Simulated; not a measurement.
Computed with DFT PBE, scalar-relativistic, plane waves, PAW. All cells share a 420 eV cutoff and Γ-centred k meshes spaced about 0.3 Å⁻¹ or finer (0.25 for metals, 2π included). No spin polarisation.

Relaxed structures of Ca2GeN2, with energies over the first row. Coordination counts N atoms around Ca and Ge (those within 1.25 times the shortest such distance or 1.15 times the sum of covalent radii, 1.27 where that leaves under three; a plus sign parts nearer from farther groups).

| # | form | sites | V (Å³/atom) | coordination | ΔE (meV/atom) |
| --- | --- | --- | --- | --- | --- |
| 1 | Imm2 | Ca 4d; Ge 2a; N 4d | 16.3 | Ca 3+2, Ge 2 | 0 |
| 2 | I4/mmm | Ca 4e; Ge 2a; N 4e | 15.8 | Ca 5, Ge 2 | 30 |

A further structure, relaxed alike:

Space group Immm (No. 71). a = 4.103 Å, b = 4.910 Å, c = 10.240 Å, α = 90.00°, β = 90.00°, γ = 90.00°
```json
{"atom": "Ca", "site": "4j", "symmetry": "mm2", "x": "0.5000", "y": "0.0000", "z": "0.6949"}
{"atom": "Ge", "site": "2a", "symmetry": "mmm", "x": "0.0000", "y": "0.0000", "z": "0.0000"}
{"atom": "N", "site": "4i", "symmetry": "mm2", "x": "0.0000", "y": "0.0000", "z": "0.8212"}
```

Question: Place it among the others.

Answer: It is the highest, 242 meV/atom above row 1, with space group Immm (No. 71) and 20.6 Å³/atom. Counting N atoms around Ca and Ge, this cell has Ca 4, Ge 2 and row 1 has Ca 3+2, Ge 2. Ca is surrounded by 4 N at 2.43–2.46 Å and 2 Ge at 3.16 Å; Ge has 2 N at 1.83 Å and 4 Ca at 3.16 Å; around N lie 1 Ge at 1.83 Å and 4 Ca at 2.43–2.46 Å.

With atoms moved at random, row 1 (by 8 meV/atom) fell into a lower structure. Row 2 and the further cell had no clear such test and can be saddle points. The part of the Crystallography Open Database at hand lists Ca2GeN2 in space group No. 135, which no cell shown has.

Wall-clock times, where recorded: PBE cell relaxation (3 runs, 5 atoms), 2.3 to 11 min each on one thread; PBE phonon run, 15 min on 3 threads. They ran on Arm Neoverse V2. Launch command of the longest: `dft run input.yaml --threads 3 --pin off --max-ram 7680MiB --backend cpu --events-out ev --progress --plain --runs-dir out`. Each time covers all that its run computed. The hosts were shared, so the times are rough. The program was a development build.
